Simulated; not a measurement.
All numbers below come from an electronic-structure code, DFT PBE, scalar-relativistic, plane waves, PAW. Settings: cutoff 420 eV, Γ-centred meshes spaced at most about 0.3 Å⁻¹, and about 0.25 Å⁻¹ or finer for metals (2π included), Gaussian smearing. No spin polarisation.

Each guess is relaxed in cell and atoms at zero pressure, on a coarse mesh first where it starts far from rest and then on a converged one. The steps can't lower the symmetry of the start, but it can rise. Energies are static (0 K, no zero-point motion).

Two unrelaxed guesses for Mo2Ru3:

A.

```yaml
crystal:
  lattice:
    - [2.81797, 0.00000, 0.00000]
    - [-1.40899, 2.44044, 0.00000]
    - [0.00000, 0.00000, 22.12914]
  atoms:
    - { symbol: Mo, position: [0.33333, 0.66667, 0.65000] }
    - { symbol: Mo, position: [0.33333, 0.66667, 0.85000] }
    - { symbol: Mo, position: [0.66667, 0.33333, 0.15000] }
    - { symbol: Mo, position: [0.66667, 0.33333, 0.35000] }
    - { symbol: Ru, position: [0.33333, 0.66667, 0.05000] }
    - { symbol: Ru, position: [0.33333, 0.66667, 0.25000] }
    - { symbol: Ru, position: [0.33333, 0.66667, 0.45000] }
    - { symbol: Ru, position: [0.66667, 0.33333, 0.75000] }
    - { symbol: Ru, position: [0.66667, 0.33333, 0.95000] }
    - { symbol: Ru, position: [0.66667, 0.33333, 0.55000] }
```

B.

```yaml
crystal:
  lattice:
    - [2.80930, 0.00000, 0.00000]
    - [-1.40465, 2.43292, 0.00000]
    - [0.00000, 0.00000, 22.26604]
  atoms:
    - { symbol: Mo, position: [0.66667, 0.33333, 0.05000] }
    - { symbol: Mo, position: [0.66667, 0.33333, 0.45000] }
    - { symbol: Mo, position: [0.33333, 0.66667, 0.95000] }
    - { symbol: Mo, position: [0.33333, 0.66667, 0.55000] }
    - { symbol: Ru, position: [0.66667, 0.33333, 0.25000] }
    - { symbol: Ru, position: [0.66667, 0.33333, 0.65000] }
    - { symbol: Ru, position: [0.66667, 0.33333, 0.85000] }
    - { symbol: Ru, position: [0.33333, 0.66667, 0.15000] }
    - { symbol: Ru, position: [0.33333, 0.66667, 0.35000] }
    - { symbol: Ru, position: [0.33333, 0.66667, 0.75000] }
```

Problem. Where do they end, and which end is lower?

Solution. A ends lower, by 59 meV/atom. A: P6_3/mmc at 15.2 Å³/atom → P6_3/mmc at 14.6 Å³/atom; B: P6_3/mmc at 15.2 Å³/atom → P6_3/mmc at 14.6 Å³/atom. Counting all near atoms (those within 1.25 times the shortest distance at each site), the end of A and the end of B both have Mo 12, Ru 12. End of A. Conventional cell: a = 2.765 Å, c = 22.014 Å. Mo is surrounded by 6 Ru at 2.70–2.74 Å and 6 Mo at 2.76 Å; Ru on a site of symmetry 3m has 3 Mo at 2.70 Å and 9 Ru at 2.70–2.76 Å; around Ru on a site of symmetry -6m2 lie 6 Mo at 2.74 Å and 6 Ru at 2.76 Å. End of B. Conventional cell: a = 2.754 Å, c = 22.291 Å. Around Mo lie 3 Ru at 2.70 Å, 6 Mo at 2.75 Å and 3 Mo at 2.94 Å; Ru on a site of symmetry -6m2 is surrounded by 12 Ru at 2.67–2.75 Å; Ru on a site of symmetry 3m has 9 Ru at 2.67–2.75 Å and 3 Mo at 2.70 Å.

Ends held by symmetry can be saddle points. Even the lowest of the cells shown lies +0.05 eV/atom against the elements. Some candidate types were left out of the draw beforehand, so a known form may be missing.
